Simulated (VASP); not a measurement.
Wanted: the native input for a VASP 6.6.1 run.

```
Task                   : single point
Functional             : PBEsol
Potentials or basis    : VASP PAW PBE potentials, release 64 (In_d, P)
Cutoff                 : 520 eV
k mesh                 : 9 × 9 × 4
Occupations            : gaussian, width 0.02 eV
Spin                   : no spin polarisation
Dipole correction      : no
Further INCAR settings : ALGO = Fast; EDIFF = 1e-07; NBANDS = 26
```

The structure of InP lies in POSCAR:

```
InP
1.0
    4.1493911266      0.0000000000      0.0000000000
   -2.0746955633      3.5934781259      0.0000000000
    0.0000000000      0.0000000000      6.8087748287
In P
2 2
Direct
    0.3333333333      0.6666666667      0.0011942559
    0.6666666667      0.3333333333      0.5011942559
    0.3333333333      0.6666666667      0.3758057441
    0.6666666667      0.3333333333      0.8758057441
```

The cell was built by a generator and needn't be a form met in nature.

The input as run:

INCAR

```
PREC = Accurate
ENCUT = 520
EDIFF = 1E-7
ISMEAR = 0
SIGMA = 0.02
LREAL = False
LASPH = True
NELM = 100
ALGO = Fast
ISIF = 2
LWAVE = False
LCHARG = False
GGA = PS
NBANDS = 26
```

KPOINTS

```
regular mesh
0
Gamma
  9 9 4
```

Potentials or basis: VASP PAW PBE potentials, release 64 (In_d, P).

Launch:

```bash
$ cat potpaw_PBE.64/In_d/POTCAR potpaw_PBE.64/P/POTCAR > POTCAR
$ mpirun -np 1 vasp_std > vasp.out
```

It gave:

The pressure is 0.0 GPa and the band gap on the k mesh is 0.63 eV, direct.

Caveat: the PAW data sets were made with another functional, which shifts forces and pressure a little; spin-orbit coupling is left out, which moves the levels of the heavy elements.

Wall time 2.3 min on 1 thread of Intel(R) Xeon(R) Platinum 8488C (Sapphire Rapids), with other jobs on the host, peak memory 0.26 GiB.
